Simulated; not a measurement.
Theory: DFT PBE, scalar-relativistic, plane waves, PAW. Settings: cutoff 420 eV, Γ-centred meshes spaced at most about 0.3 Å⁻¹, and about 0.25 Å⁻¹ or finer for metals (2π included), Gaussian smearing. No spin polarisation.

Each guess is relaxed in cell and atoms at zero pressure, on a coarse mesh first where it starts far from rest and then on a converged one. The steps can't lower the symmetry of the start, but it can rise. Energies are static (0 K, no zero-point motion).

Two unrelaxed guesses for BPd₄:

Guess 1.

```yaml
crystal:
  lattice:
    - [-2.54089, 2.54089, 2.54089]
    - [2.54089, -2.54089, 2.54089]
    - [2.54089, 2.54089, -2.54089]
  atoms:
    - { symbol: B, position: [0.00000, 0.00000, 0.00000] }
    - { symbol: Pd, position: [0.00000, 0.00000, 0.50000] }
    - { symbol: Pd, position: [0.00000, 0.50000, 0.00000] }
    - { symbol: Pd, position: [0.50000, 0.00000, 0.00000] }
    - { symbol: Pd, position: [0.50000, 0.50000, 0.50000] }
```

Guess 2.

```yaml
crystal:
  lattice:
    - [4.61525, 0.00000, 0.00000]
    - [0.00000, 4.61525, 0.00000]
    - [0.00000, 0.00000, 3.82252]
  atoms:
    - { symbol: B, position: [0.50000, 0.50000, 0.00000] }
    - { symbol: Pd, position: [0.29501, 0.00000, 0.50000] }
    - { symbol: Pd, position: [0.70499, 0.00000, 0.50000] }
    - { symbol: Pd, position: [0.00000, 0.29501, 0.50000] }
    - { symbol: Pd, position: [0.00000, 0.70499, 0.50000] }
```

**Question.** Do they relax into the same structure? If not, which is lower?

**Answer.** No. Guess 1 ends lower, by 1.29 eV/atom. Guess 1: Im-3m at 13.1 Å³/atom → Im-3m at 14.9 Å³/atom; Guess 2: P4/mmm at 16.3 Å³/atom → P4/mmm at 18.9 Å³/atom. Counting Pd atoms around B (those within 1.25 times the shortest such distance or 1.15 times the sum of covalent radii; the shortest distance is added where it is long for a bond), the end of guess 1 has B 8 and the end of guess 2 has B 16 from 3.5 Å. End of guess 1. Conventional cell: a = 5.303 Å. Around B lie 8 Pd at 2.30 Å; around Pd lie 2 B at 2.30 Å and 6 Pd at 2.65 Å. End of guess 2. Conventional cell: a = 6.084 Å, c = 2.558 Å. B has 2 B at 2.56 Å (long contacts); Pd has 5 Pd at 2.50–2.56 Å.

Ends held by symmetry can be saddle points. Neither end is the lowest form computed: that has space group P-6m2 (No. 187) and lies 202 meV/atom below the better end. Even the lowest of the cells shown lies +0.11 eV/atom against the elements. Some structure types and database cells were kept out of the candidates from the start, so a known form may be missing.
